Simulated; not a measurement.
Stackings of close-packed layers of YN (capitals for Y, lower case for the other element), each relaxed to a stress under 0.05 GPa; energies count from the stacking AcBaCb (Fm-3m).

Theory: DFT PBE, scalar-relativistic, plane waves, PAW.

Cutoff 420 eV, Gaussian smearing of 0.01 eV, energies at zero smearing, symmetry of each start kept, no spin polarisation.

```json
{"start": "AbAc", "atoms": "4", "k mesh": "12×12×6", "excess energy (meV/atom)": "354.6", "spacing of like layers (Å)": "2.999", "a (Å)": "3.412", "gap on the mesh (eV)": "0.29"}
{"start": "AcBc", "atoms": "4", "k mesh": "12×12×6", "excess energy (meV/atom)": "191.4", "spacing of like layers (Å)": "2.945", "a (Å)": "3.390", "gap on the mesh (eV)": "0"}
{"start": "AcBcAbCb", "atoms": "8", "k mesh": "12×12×3", "excess energy (meV/atom)": "88.1", "spacing of like layers (Å)": "2.881", "a (Å)": "3.435", "gap on the mesh (eV)": "0.06"}
{"start": "AcBaCbAbCaBc", "atoms": "12", "k mesh": "12×12×2", "excess energy (meV/atom)": "59.4", "spacing of like layers (Å)": "2.865", "a (Å)": "3.447", "gap on the mesh (eV)": "0.11"}
{"start": "AcBcAbCbAcBaCb", "atoms": "14", "k mesh": "12×12×2", "excess energy (meV/atom)": "51.0", "spacing of like layers (Å)": "2.861", "a (Å)": "3.450", "gap on the mesh (eV)": "0.12"}
```

An odd mesh misses points on the zone edge, so a gap read on it can be too wide. The smearing is narrow for a metal on this mesh.

Small energy differences in metals hang on the k mesh (about 10 mJ/m² or 1 to 2 meV/atom on the mesh of the relaxation).

Gaps under about 0.2 eV rest on few k points and may close between them.

Closed-shell ions balance this formula, and semilocal functionals make gaps too small, so «metal» can mean here that the functional has closed a real gap.

Cost: 5 runs of about 8.9 core-minutes in all, on AMD EPYC 7R43 (Zen 3) (shared hosts).